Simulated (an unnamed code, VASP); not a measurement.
# Si in two plane-wave programs, part 2 of 2

One calculation is typed for both programs; each brings its own data sets. How far apart do they land? The cell is taken from a series of runs on this material, whose earlier steps may have relaxed, scaled, displaced or heated it; both programs get it as it stands.

VASP 6.6.1 and the unnamed code.

So far. Step 2 (unnamed code: single point, HSE06): The run ends at a pressure of -3.83 GPa, with forces up to 0.019 eV/Å.

## Step 3: VASP: single point, HSE06

Level of this step: HSE06; plane waves and PAW (Si) (VASP).

The same cell, functional, mesh and smearing now go to VASP, with its own data sets.

Lines of VASP's logs that name or quote its potential files are left out.

The run reads the wave functions of an earlier VASP run, which isn't shown here.

INCAR

```
SYSTEM = Si
PREC = Accurate
ENCUT = 400
EDIFF = 1E-06
NELM = 100
ISMEAR = -1
SIGMA = 0.02
LREAL = .FALSE.
ALGO = Normal
LHFCALC = .TRUE.
AEXX = 0.25
GGA = PE
HFSCREEN = 0.208
LASPH = .TRUE.
NBANDS = 18
PRECFOCK = Fast
LORBIT = 11
LWAVE = .FALSE.
LCHARG = .FALSE.
KPAR = 8
ISIF = 2
```

POSCAR

```
Si
1.0
    3.9572692700      0.0000000000      0.0000000000
   -1.9786346350      3.4270957174      0.0000000000
    0.0000000000      0.0000000000      9.2876919273
Si
6
Direct
    0.0000000000      0.0000000000      0.4981659876
    0.0000000000      0.0000000000      0.7518340124
    0.3333333333      0.6666666667      0.8314993209
    0.3333333333      0.6666666667      0.0851673457
    0.6666666667      0.3333333333      0.1648326543
    0.6666666667      0.3333333333      0.4185006791
```

KPOINTS

```
Automatic mesh
0
Gamma
6 6 2
0 0 0
```

Potentials, in the order of the species: Si (PBE family, release 64).

The run is started by

```
mpirun -np 8 vasp_std
```

Numbers of over 12 decimals in the logs are rounded to 6 here.

The program printed:

```text
[banner, memory and clock lines left out]
running    8 mpi-ranks, on    1 nodes
 distrk:  each k-point on    1 cores,    8 groups
 distr:  one band on    1 cores,    1 groups

 POSCAR found type information on POSCAR Si
 POSCAR found :  1 types and       6 ions
|                                                                             |
|           W    W    AA    RRRRR   N    N  II  N    N   GGGG   !!!           |
|           W    W   A  A   R    R  NN   N  II  NN   N  G    G  !!!           |
|           W    W  A    A  R    R  N N  N  II  N N  N  G       !!!           |
|           W WW W  AAAAAA  RRRRR   N  N N  II  N  N N  G  GGG   !            |
|           WW  WW  A    A  R   R   N   NN  II  N   NN  G    G                |
|           W    W  A    A  R    R  N    N  II  N    N   GGGG   !!!           |
|                                                                             |
|     For optimal performance we recommend to set                             |
|       NCORE = 2 up to number-of-cores-per-socket                            |
|     NCORE specifies how many cores store one orbital (NPAR=cpu/NCORE).      |
|     This setting can greatly improve the performance of VASP for DFT.       |
|     The default, NCORE=1 might be grossly inefficient on modern             |
|     multi-core architectures or massively parallel machines. Do your        |
|     Unfortunately you need to use the default for GW and RPA                |
|     calculations (for HF NCORE is supported but not extensively tested      |
|     yet).                                                                   |
|                                                                             |

 LDA part: xc-table for (Slater+PW92), standard interpolation
 found WAVECAR, reading the header
 POSCAR, INCAR and KPOINTS ok, starting setup
 FFT: planning ... GRIDC
 FFT: planning ... GRID_SOFT
 FFT: planning ... GRID
 reading WAVECAR
 the WAVECAR file was read successfully
 initial charge from wavefunction
 entering main loop
       N       E                     dE             d eps       ncg     rms          rms(c)
DAV:   1    -0.374763284083E+02   -0.37476E+02   -0.11340E+00   504   0.669E+00    0.579E+00
DAV:   2    -0.374858190100E+02   -0.94906E-02   -0.34908E-02   594   0.111E+00    0.377E+00
DAV:   3    -0.374845433208E+02    0.12757E-02   -0.10643E-03   628   0.171E-01    0.225E+00
DAV:   4    -0.374839216389E+02    0.62168E-03   -0.15858E-04   578   0.729E-02    0.130E+00
DAV:   5    -0.374836992973E+02    0.22234E-03   -0.58316E-05   580   0.443E-02    0.742E-01
DAV:   6    -0.374836252021E+02    0.74095E-04   -0.21857E-05   566   0.266E-02    0.422E-01
DAV:   7    -0.374836012152E+02    0.23987E-04   -0.77487E-06   572   0.155E-02    0.240E-01
DAV:   8    -0.374835931697E+02    0.80456E-05   -0.28227E-06   424   0.941E-03    0.136E-01
DAV:   9    -0.374835909824E+02    0.21872E-05   -0.10074E-06   306   0.577E-03    0.776E-02
DAV:  10    -0.374835904130E+02    0.56939E-06   -0.45416E-07   306   0.398E-03
   1 F= -.37483590E+02 E0= -.37483590E+02  d E =-.385504E-11
```

OUTCAR, selected parts (step 3):

```text
ion  position               nearest neighbor table
   1  0.000  0.000  0.498-   2 2.36   6 2.40   6 2.40   6 2.40
   2  0.000  0.000  0.752-   1 2.36   3 2.40   3 2.40   3 2.40
   3  0.333  0.667  0.831-   4 2.36   2 2.40   2 2.40   2 2.40
   4  0.333  0.667  0.085-   3 2.36   5 2.40   5 2.40   5 2.40
   5  0.667  0.333  0.165-   6 2.36   4 2.40   4 2.40   4 2.40
   6  0.667  0.333  0.419-   5 2.36   1 2.40   1 2.40   1 2.40

  LATTYP: Found a hexagonal cell.
 ALAT       =     3.9572692700
 C/A-ratio  =     2.3469951862

 Subroutine GETGRP returns: Found 12 space group operations
 (whereof  6 operations were pure point group operations)

The static configuration has the point symmetry C_3v.
 The point group associated with its full space group is D_3d.

 Found     14 irreducible k-points:

   k-points           NKPTS =     14   k-points in BZ     NKDIM =     72   number of bands    NBANDS=     18

   dimension x,y,z NGX =    28 NGY =   28 NGZ =   64
   dimension x,y,z NGXF=    56 NGYF=   56 NGZF=  128

   ENCUT  =  400.0 eV  29.40 Ry    5.42 a.u.   6.45  6.45 15.15*2*pi/ulx,y,z

   NELECT =      24.0000    total number of electrons

 k-points in reciprocal lattice and weights: Automatic mesh
   0.00000000  0.00000000  0.00000000       0.014
   0.16666667  0.00000000  0.00000000       0.083
   0.33333333  0.00000000  0.00000000       0.083
   0.50000000  0.00000000  0.00000000       0.042
   0.16666667  0.16666667  0.00000000       0.083
   0.33333333  0.16666667  0.00000000       0.167
   0.33333333  0.33333333  0.00000000       0.028
   0.00000000  0.00000000  0.50000000       0.014
   0.16666667  0.00000000  0.50000000       0.083
[...]
0.33333333  0.16666667  0.50000000       0.167
   0.33333333  0.33333333  0.50000000       0.028

  exchange ACFDT corr.  =         0.00000000  see jH, gK, PRB 81, 115126

 average (electrostatic) potential at core
       1 -80.0811       2 -80.0811       3 -80.0811       4 -80.0811       5 -80.0811
       6 -80.0811

 E-fermi :   5.7034

 k-point     1 :       0.0000    0.0000    0.0000
  band No.  band energies     occupation
    ...
      8       3.7464      2.00000
      9       3.7464      2.00000
     10       4.8960      2.00000
     11       4.8960      2.00000
     12       5.2449      2.00000
     13       6.8722      0.00000
     14       6.8722      0.00000
     15       8.1472      0.00000
     16       8.1472      0.00000
     17       8.1682      0.00000
    ...

 k-point     2 :       0.1667    0.0000    0.0000
  band No.  band energies     occupation
    ...
      8       2.7504      2.00000
      9       2.9082      2.00000
     10       3.7579      2.00000
     11       4.2555      2.00000
     12       4.6854      2.00000
     13       7.4583      0.00000
     14       8.0489      0.00000
     15       8.1356      0.00000
     16       9.0850      0.00000
     17       9.2134      0.00000
    ...

 k-point     3 :       0.3333    0.0000    0.0000
  band No.  band energies     occupation
    ...
      8       1.9178      2.00000
      9       2.1217      2.00000
     10       3.2744      2.00000
     11       3.4349      2.00000
     12       3.4909      2.00000
     13       6.4814      0.00000
     14       7.7796      0.00000
     15       7.8618      0.00000
     16       7.9759      0.00000
     17       9.6648      0.00000
    ...

  Total       -4.8862529     -4.8862529      0.0454783      0.0000000      0.0000000      0.0000000
  in kB      -62.1522548    -62.1522548      0.5784753      0.0000000      0.0000000      0.0000000
  external PRESSURE =     -41.2420114 kB  Pullay stress =       0.0000000 kB

  energy-cutoff  :      400.00
  volume of cell :      125.96
      direct lattice vectors                 reciprocal lattice vectors
     3.957269270  0.000000000  0.000000000     0.252699509  0.145896129  0.000000000
    -1.978634635  3.427095717  0.000000000     0.000000000  0.291792259  0.000000000
     0.000000000  0.000000000  9.287691927     0.000000000  0.000000000  0.107669377

 POSITION                                       TOTAL-FORCE (eV/Angst)
 -----------------------------------------------------------------------------------
      0.00000      0.00000      4.62681        -0.000000      0.000000      0.025279
      0.00000      0.00000      6.98280         0.000000     -0.000000     -0.025279
     -0.00000      2.28473      7.72271        -0.000000      0.000000      0.025279
     -0.00000      2.28473      0.79101         0.000000     -0.000000     -0.025279
      1.97863      1.14237      1.53091        -0.000000     -0.000000      0.025279
      1.97863      1.14237      3.88691         0.000000     -0.000000     -0.025279
 -----------------------------------------------------------------------------------
    total drift:                                0.000000      0.000000      0.000003

  FREE ENERGIE OF THE ION-ELECTRON SYSTEM (eV)
  ---------------------------------------------------
  free  energy   TOTEN  =       -37.4835904130 eV

  energy  without entropy=      -37.4835904130  energy(sigma->0) =      -37.48359041

 total charge
# of ion       s       p       d       tot
------------------------------------------
    1        0.759   0.930   0.000   1.688
    2        0.759   0.930   0.000   1.688
    3        0.759   0.930   0.000   1.688
    4        0.759   0.930   0.000   1.688
    5        0.759   0.930   0.000   1.688
    6        0.759   0.930   0.000   1.688
--------------------------------------------------
tot          4.553   5.578   0.000  10.130

[... 3 further parts left out ...]
```

The run ends at a pressure of -4.12 GPa, with forces up to 0.025 eV/Å.

## Step 4: Differences

Known differences besides the potentials themselves: exact exchange at q = 0 is treated differently, which shows on coarse meshes; VASP keeps PBE cores, the unnamed code makes them for the functional; the cutoff is 600 eV in the unnamed code and 400 eV in VASP; VASP takes a coarser grid for exact exchange (PRECFOCK = Fast). Total energies have different zeros and are not compared.

Compared:

| quantity | unnamed code | VASP | difference |
| --- | --- | --- | --- |
| pressure (GPa) | -3.83 | -4.12 | +0.29 |
| gap on the k mesh (eV) | 0.922 | 0.930 | -0.008 |

The largest component of a force difference here is 6 meV/Å. A gap on the mesh is an upper bound, since the band edges may lie between its points.

## Step 5: Results

| Quantity | Value |
| --- | --- |
| difference in gap on the k mesh (single point, HSE06) | -0.0078 eV |

The difference in gap on the k mesh is -0.0078 eV (single point, HSE06), within the 0.08 eV picked in this series as the mark of a large difference. How closely two codes agree says nothing of how well the functional describes the real material.

[Lines on the potential files, build, host, timing and source positions are cut from VASP's logs without a mark.]

[Logs are printed without paths, hosts, clocks, repeated set-up lines and the standing remarks that a program may print on its own settings, such as how far it seeks lower states.]

[Hosts, paths, dates, database ids (printed as entryN), source tags and the programs' standing remarks are cut or masked in the printed files.]

[VASP runs that did not converge can be left out without a line of their own.]
